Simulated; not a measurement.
Level of theory: DFT PBE, scalar-relativistic, plane waves, PAW. All cells share a 420 eV cutoff and Γ-centred k meshes spaced at most about 0.3 Å⁻¹ (about 0.25 or finer for metals, 2π included). No spin polarisation.

All energies are static (0 K, no zero-point motion).

Task: Order these relaxed structures of Sc₂GaBiO₂ by energy, lowest first, with the energy over the lowest of them.
A.

Space group P3m1 (No. 156). a = 3.463 Å, b = 3.463 Å, c = 10.777 Å, α = 90.00°, β = 90.00°, γ = 120.00°
```json
{"atom": "Sc", "site": "1a", "symmetry": "3m.", "x": "0.0000", "y": "0.0000", "z": "0.1497"}
{"atom": "Sc", "site": "1c", "symmetry": "3m.", "x": "0.6667", "y": "0.3333", "z": "0.8835"}
{"atom": "Ga", "site": "1b", "symmetry": "3m.", "x": "0.3333", "y": "0.6667", "z": "0.3583"}
{"atom": "Bi", "site": "1c", "symmetry": "3m.", "x": "0.6667", "y": "0.3333", "z": "0.5705"}
{"atom": "O", "site": "1b", "symmetry": "3m.", "x": "0.3333", "y": "0.6667", "z": "0.8694"}
{"atom": "O", "site": "1c", "symmetry": "3m.", "x": "0.6667", "y": "0.3333", "z": "0.0842"}
```

B.

Space group P4/mmm (No. 123). a = 4.236 Å, b = 4.236 Å, c = 6.248 Å, α = 90.00°, β = 90.00°, γ = 90.00°
```json
{"atom": "Sc", "site": "1a", "symmetry": "4/mmm", "x": "0.0000", "y": "0.0000", "z": "0.0000"}
{"atom": "Sc", "site": "1c", "symmetry": "4/mmm", "x": "0.5000", "y": "0.5000", "z": "0.0000"}
{"atom": "Ga", "site": "1b", "symmetry": "4/mmm", "x": "0.0000", "y": "0.0000", "z": "0.5000"}
{"atom": "Bi", "site": "1d", "symmetry": "4/mmm", "x": "0.5000", "y": "0.5000", "z": "0.5000"}
{"atom": "O", "site": "2f", "symmetry": "mmm.", "x": "0.0000", "y": "0.5000", "z": "0.0000"}
```

C.

Space group P-3m1 (No. 164). a = 3.436 Å, b = 3.436 Å, c = 11.688 Å, α = 90.00°, β = 90.00°, γ = 120.00°
```csv
atom,site,symmetry,x,y,z
Sc,2d,3m.,0.6667,0.3333,0.2241
Ga,1b,-3m.,0.0000,0.0000,0.5000
Bi,1a,-3m.,0.0000,0.0000,0.0000
O,2d,3m.,0.6667,0.3333,0.7416
```

Result: A (0 meV/atom), B (12 meV/atom), C (82 meV/atom). Counting O atoms around Bi, Ga and Sc (those within 1.25 times the shortest such distance or 1.15 times the sum of covalent radii; the shortest distance is added where it is long for a bond; a slash parts the counts of unlike sites): A has Sc 3/4, Ga 3 from 3.6 Å, Bi 3 from 3.8 Å; B has Sc 4, Ga 8 from 3.8 Å, Bi 8 from 3.8 Å; C has Sc 3, Ga 6 from 3.5 Å, Bi 6 from 3.6 Å. All come from invented guesses. The lowest form computed isn't among them: it has space group P4mm (No. 99), 17.4 Å³/atom and lies 146 meV/atom below the best shown.

The k mesh leaves some 4 meV/atom of noise in the energy of each metallic cell. No dispersion correction is applied, so the spacing and binding between layers, chains or molecules are poorly described (P-3m1), and this can change margins and order among such cells. Spin–orbit coupling, which can matter for Bi, is left out. Cells relaxed within their symmetry can be saddle points. Some structure types and database cells were kept out of the candidates from the start, so a known form may be missing.
